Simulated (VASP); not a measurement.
Input of a VASP 6.6.1 run:

The input INCAR:

```
SYSTEM = MgF2
PREC     = Accurate       ! precision mode
ENCUT    = 520            ! plane-wave cutoff, eV
EDIFF    = 1E-8           ! SCF threshold, eV
ISMEAR   = -1             ! smearing method
SIGMA    = 0.02           ! smearing width, eV
LREAL    = .False.        ! projectors in reciprocal space
LASPH    = .True.         ! aspherical terms in the spheres
NELM     = 80             ! most SCF steps
ALGO     = Normal         ! electronic algorithm
ISIF     = 2              ! what is computed and relaxed
LWAVE    = .False.        ! write WAVECAR
LCHARG   = .False.        ! write CHGCAR
METAGGA  = R2SCAN         ! meta-GGA
LMIXTAU  = .True.       
LEFG     = .True.       
NBANDS   = 44             ! bands
```

Contents of KPOINTS:

```
regular mesh
0
Gamma
  4 4 4
  0 0 0
```

The input POSCAR:

```
MgF2
1.0
    4.7615000000      0.0000000000      0.0000000000
    0.0000000000      4.7615000000      0.0000000000
    0.0000000000      0.0000000000      4.7615000000
Mg F
4 8
Direct
    0.0000000000      0.0000000000      0.0000000000
    0.5000000000      0.0000000000      0.5000000000
    0.5000000000      0.5000000000      0.0000000000
    0.0000000000      0.5000000000      0.5000000000
    0.3451000000      0.3451000000      0.3451000000
    0.1549000000      0.6549000000      0.8451000000
    0.8451000000      0.1549000000      0.6549000000
    0.6549000000      0.8451000000      0.1549000000
    0.6549000000      0.6549000000      0.6549000000
    0.8451000000      0.3451000000      0.1549000000
    0.1549000000      0.8451000000      0.3451000000
    0.3451000000      0.1549000000      0.8451000000
```

Potentials or basis: VASP PAW PBE potentials, release 64 (Mg, F).

Run with:

```sh
$ cat potpaw_PBE.64/Mg/POTCAR potpaw_PBE.64/F/POTCAR > POTCAR
$ mpirun -np 1 vasp_std > vasp.out
```

Estimate the largest force.

0.032 eV/Å.

Estimate the band gap on the k mesh.

8.87 eV, direct.

Estimate the pressure.

14.3 GPa.

Electric field gradients, principal values (V/Å²):
```csv
atom,Vxx,Vyy,Vzz
1 Mg,-5.872,-5.872,11.744
2 Mg,-5.872,-5.872,11.744
3 Mg,-5.872,-5.872,11.744
4 Mg,-5.872,-5.872,11.744
5 F,22.457,22.457,-44.914
6 F,22.457,22.457,-44.914
7 F,22.457,22.457,-44.914
8 F,22.457,22.457,-44.914
9 F,22.457,22.457,-44.914
10 F,22.457,22.457,-44.914
11 F,22.457,22.457,-44.914
12 F,22.457,22.457,-44.914
```

Caveat: the PAW data sets were made with another functional, which shifts forces and pressure a little. r2SCAN opens gaps a little over a GGA but as a rule still falls short of measured ones.

Time and hardware: the VASP run behind this (12 atoms in its input) took 2.4 min of wall time on one MPI rank of Intel Xeon 6975P-C (Granite Rapids). The host was shared, so the time is rough.
